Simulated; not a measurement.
H, single run

Launch command:

```bash
dft run input.yaml --threads 1 --pin off --max-ram 2560MiB --backend cpu --events-out ev --progress --plain --runs-dir out
```

The input file (plane waves):

```yaml
crystal:
  lattice:
    - [2.61172311, -0.04538847, 0.02207295]
    - [-1.34516862, 2.40940181, 0.02233588]
    - [0.02935886, 0.05125313, 3.6361117]
  atoms:
    - { symbol: H, position: [0.232032, 0.009935, 0.309841] }
    - { symbol: H, position: [0.977203, 0.217359, 0.67923] }
    - { symbol: H, position: [0.714061, 0.733784, 0.008089] }
kpoints:
  mp_grid: { grid: [8, 7, 5], shift: [0.5, 0.5, 0.5] }
magnetization:
  spin_polarized: false
scf:
  occupations: { method: fermi_dirac, width: 0.0338 }
  algorithm: density_mixing
hamiltonian:
  pseudopotentials: { kind: paw }
  xc: pbe
basis:
  ecutwfc: 500
output:
  forces: true
  stress: true
  eigenvalues: true
  write_density: true
  write_potential: true
  elf: true
  volumetric_format: npy
```

Origin of the cell: a known structure type with other elements, at an estimated volume, so it need not be a known compound.

Output (shortened):

```
Pseudopotentials: kind: paw
Pseudopotential: H, paw, valence charge 1, recommended cutoff 420 eV (normal), H.paw
Functional definition: PBE
  exchange = pbe_x(kappa = kappa, mu = beta*pi^2/3)
  correlation = pbe_c(beta = beta)
Crystal: 3 atoms, lattice volume = 22.653 Å³
Basis set: ecut = 500 eV, 569 PW (Γ), exchange–correlation on 40×48×54 points (8 copies of the dense FFT grid, shifted against one another)
Bands: 6, of which v1, the nominal top of the filled ones, is band 2 counted from 1 (1 counted from 0)
Symmetry: 1 space group operations
Space group: P1 (ITA 1), of the structure as read, at distance tolerance 2.8e-5 Å
k-points: 140 of 280 (time reversal used)
Initial density: superposition of atomic densities (neutral atoms: chi_scale 0, normalization atom), corrected by the library's trained network
Functional: x = pbe(κ = 0.804, μ = 0.219515), c = pbe(β = 0.066725)
SCF iter   1: F=—  HF=-43.246906 eV  Δρ=2.00e-3  dr2=7.65e-4
SCF iter   2: F=—  HF=-43.248347 eV  Δρ=1.56e-3  dr2=4.65e-4
SCF iter   3: F=—  HF=-43.249001 eV  Δρ=3.51e-4  dr2=3.13e-5
SCF iter   4: F=—  HF=-43.248999 eV  Δρ=2.63e-4  dr2=9.52e-6
SCF iter   5: F=-43.249014 eV  HF=-43.249014 eV  Δρ=1.66e-5  dr2=3.54e-8
SCF iter   6: F=-43.249014 eV  HF=-43.249014 eV  Δρ=1.25e-5  dr2=2.49e-8
SCF 1 converged in 6 iterations: F = -43.249014 eV  dr2 = 2.49e-8
SCF converged after 6 iterations
Free energy (F): -43.249014 eV
Harris-Foulkes:  -43.249014 eV  (|F-HF|=2.90e-9)
Internal energy: -43.246816 eV  (E = F + TS)
E sigma→0 (E₀):  -43.247915 eV
Entropy (-TS):   -0.002198 eV (-0.733 meV/atom)
Fermi energy:    -2.368404 eV
--- Per-component energies (eV) ---
  E_band       = -16.371043
  E_kinetic    = 29.611489
  E_local      = -25.500730  (includes V_loc(G=0)·N_el)
  E_nonlocal   = 3.160814
  E_hartree    = 2.943726
  E_xc         = -21.948556
  E_vxc        = -28.383759  (∫ρ·V_xc dr)
  E_paw        = -0.929985  (= ΣΔE_a)
  E_vpaw       = -1.145805  (= ΣTr[D̂ρ^β])
  E_aug_tail   = -0.000871  (compensation charges beyond the density's cutoff)
  E_ewald      = -30.582703
  E_smearing   = -0.002198  (= −TS)
  Σ components = -43.249014   (vs F -43.249014, Δ=0.00e0)
--- Forces (eV/Å), atoms counted from 1 ---
  atom   1  H     -1.388876    -0.076826     0.025654
  atom   2  H      0.651813    -1.297016     0.007190
  atom   3  H      0.737057     1.373831    -0.032843
  max |Σ_I F_I| component: 1.19e-5 eV/Å
--- Stress (GPa, compression-positive) ---
      -14.673981      -0.740923       0.610663
       -0.740923     -15.690282       0.135222
        0.610663       0.135222     -27.449140
  P = ⅓ Tr σ = -19.2711 GPa (-192.711 kbar)
```

Caveats: no moments, though an odd count or open d shells may carry them; the k mesh is coarse if the cell is a metal.

Time: 2.8 s of wall time on 1 CPU thread(s) of a shared host, from the program's own first density.
